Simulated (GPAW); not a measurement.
Crystal: PrTe.

```
Pr Te
1.0
     0.00000    3.15860    3.15860
     3.15860    0.00000    3.15860
     3.15860    3.15860    0.00000
Pr Te
1 1
Direct
  0.50000 0.50000 0.50000
  0.00000 0.00000 0.00000
```

The cell comes from a database or a generator and needn't be the stable form of this composition.

Base run:

| Item | Value |
| --- | --- |
| Program | GPAW 26.7.0 |
| Functional | r2SCAN |
| Potentials or basis | GPAW PAW data sets (gpaw-data 1.2.1) |
| Cutoff | 800 eV |
| Basis | pw |
| k mesh | 5 × 5 × 5 |
| Occupations | gaussian, width 0.05 eV |
| Spin | collinear spin, ferromagnetic start |
| Starting moments | [2.0, 0.0] μB |
| Hubbard terms | Pr f U = 4 eV |

Its results: band gap on the k mesh none (metal or under the smearing width); pressure 6.8 GPa; net moment 2.89 μB per cell; site moments Pr +2.49; Te -0.04 μB.

The run is repeated on the same cell with these changes: hubbard terms from Pr f U = 4 eV to Pr f U = 8 eV. What comes out?

Band gap on the k mesh none (metal or under the smearing width); pressure 10.2 GPa; net moment 2.90 μB per cell; site moments Pr +2.69; Te -0.05 μB.

Caveats: one-centre terms of the f shell are cut off; the magnetic or orbital state may not be the lowest; the PAW data sets were made with another functional, which shifts forces and pressure a little; spin-orbit coupling is left out, which moves the levels of the heavy elements.

Run times: of two timed runs behind this (r2SCAN+U single point; inputs of 2 atoms), the shorter took 4.2 min of wall time and the longer 4.4 min, on one thread of Intel Xeon Platinum 8259CL (Skylake/Cascade Lake). The hosts were shared, so the times are rough.
